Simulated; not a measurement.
# RbFe2As2 (I4/mmm): equation of state

The task here is to estimate one member of a computed series from the others.

Program: an electronic-structure code. Level of theory: DFT PBE, scalar-relativistic, plane waves, PAW. These are calculated values, not measurements.

Spin polarisation is switched off on purpose; where the compound carries moments, volume, stiffness and gap are then not the real material's.

## Starting point

The structure is tetragonal, space group I4/mmm (No. 139). The conventional cell has a = 3.791 Å, b = 3.791 Å, c = 14.596 Å, α = 90.00°, β = 90.00°, γ = 90.00°. Around Rb (site symmetry 4/mmm) lie 8 As at 3.54 Å and 4 Rb at 3.79 Å. Fe (site symmetry -4m2) has 4 As at 2.32 Å as nearest neighbours. As (site symmetry 4mm) has 4 Fe at 2.32 Å as nearest neighbours.

As a file:

```
CELL_PARAMETERS angstrom
-1.89546 1.89546 7.29801
1.89546 -1.89546 7.29801
1.89546 1.89546 -7.29801
ATOMIC_POSITIONS crystal
Rb 0.00000 0.00000 0.00000
Fe 0.75000 0.25000 0.50000
Fe 0.25000 0.75000 0.50000
As 0.34209 0.34209 0.00000
As 0.65791 0.65791 0.00000
```

This cell comes from an earlier session at PBE: 20.976 Å³/atom at 0.00 GPa, on a 14×14×14 mesh.

Volume factors to run: 0.980, 1.020, 0.960, 1.040.

The first run:

Input file input.yaml:

```yaml
crystal:
  lattice:
    - [-1.8827362788, 1.8827362788, 7.2490313441]
    - [1.8827362788, -1.8827362788, 7.2490313441]
    - [1.8827362788, 1.8827362788, -7.2490313441]
  atoms:
    - { symbol: Rb, position: [0.0, 0.0, 0.0] }
    - { symbol: Fe, position: [0.75, 0.25, 0.5] }
    - { symbol: Fe, position: [0.25, 0.75, 0.5] }
    - { symbol: As, position: [0.3420871822, 0.3420871822, 0.0] }
    - { symbol: As, position: [0.6579128178, 0.6579128178, 0.0] }
basis:
  ecutwfc: 420
  ecutrho_ratio: 4
kpoints:
  mp_grid: { grid: [14, 14, 14] }
hamiltonian:
  xc: pbe
scf:
  occupations: { method: gaussian, width: 0.05 }
output:
  forces: true
  stress: true
  eigenvalues: true
relax:
  f_tol: 0.01
  max_steps: 40
  cell: { stress_tol: 0.1, fix: [volume] }
```

The run is started by

```sh
$ dft run input.yaml --threads 1 --pin off --max-ram 2560MiB --backend cpu --events-out ev --progress --plain --runs-dir out
```

Steps of the session up to this table: Volume × 0.980; Scaling the volume by 1.020; Scaling the volume by 0.960; Scaling the volume by 1.040.

One table of the session follows, with a row left open; its other results are not shown here.

It belongs to the step «The fit». 

```
volume (Å³/atom)  energy (meV/atom)  pressure (GPa)
          20.137               4.82            1.93
          20.556                  ?               ?
          20.976               0.00            0.00
          21.396               1.03           -0.78
          21.815               3.98           -1.47
```

Estimate the missing values for volume (Å³/atom) = 20.556.

Worked estimate for «energy (meV/atom)». A straight line through the neighbours (20.137, 4.82) and (20.976, 0.00) gives 4.82 + (0.00 − 4.82) × (20.556 − 20.137) / (20.976 − 20.137) = 2.41; a parabola fitted to 3 rows on both sides gives 1.27.

As computed: energy (meV/atom): 1.17; pressure (GPa): 0.92. In «energy (meV/atom)» the line misses by +1.24 and the parabola by +0.10.

Cost: 5 of the runs behind this (inputs of 5 atoms) needed 3.9 to 6.2 min of wall time each (median 4.4 min), on one thread of Intel Xeon Platinum 8259CL (Skylake/Cascade Lake). The hosts were shared, and the program was a development build.
